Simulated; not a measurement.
**RbCl in the CsCl-type structure**

Method: PBE, scalar-relativistic; no spin polarisation; PAW, 420 eV, Γ-centred 10×10×10 mesh, 0.05 eV Gaussian smearing; PAW files: the program's generated set soft_2.

```xyz
2
Lattice="4.0013 0.0000 0.0000 0.0000 4.0013 0.0000 0.0000 0.0000 4.0013" Properties=species:S:1:pos:R:3 pbc="T T T"
Rb    0.0000    0.0000    0.0000
Cl    2.0007    2.0007    2.0007
```

The compound is reported in the structure type of the start.

The cell is relaxed to zero pressure at this level.

Elastic constants come from the stress of slightly strained cells with relaxed atoms, in GPa, Voigt order xx, yy, zz, yz, xz, xy in the Cartesian frame of the vectors above.

**Question.** Give the elastic tensor.

**Answer.** 
```
39.3  5.1  5.1  0.0  0.0  0.0
 5.1 39.3  5.1  0.0  0.0  0.0
 5.1  5.1 39.3  0.0  0.0  0.0
 0.0  0.0  0.0  5.0  0.0  0.0
 0.0  0.0  0.0  0.0  5.0  0.0
 0.0  0.0  0.0  0.0  0.0  5.0
```

**Question.** Is the crystal mechanically stable, and what are its polycrystalline moduli?

**Answer.** Stable against homogeneous strain: the smallest eigenvalue of the tensor is 5.0 GPa. Hill averages: K = 16.5 GPa, G = 8.4 GPa, E = 21 GPa, ν = 0.28.

For a cubic crystal three numbers say it all: C11 = 39.3, C12 = 5.1, C44 = 5.0 GPa. K = (C11 + 2C12)/3 = 16.5 GPa. The two shear moduli are C44 and C′ = (C11 − C12)/2 = 17.1 GPa, so Zener's ratio C44/C′ is 0.29: the crystal is stiffest along ⟨100⟩ and softest along ⟨111⟩. The Cauchy pressure C12 − C44 is 0.1 GPa; pair forces would make it zero if every atom sat on a centre of inversion, as here.

The equation of state, an independent route, gives B0 = 16.5 GPa, against 16.5 GPa here.

Run time: 18 s on 2 threads of Arm Neoverse V1 (shared host), peak memory 0.43 GiB.

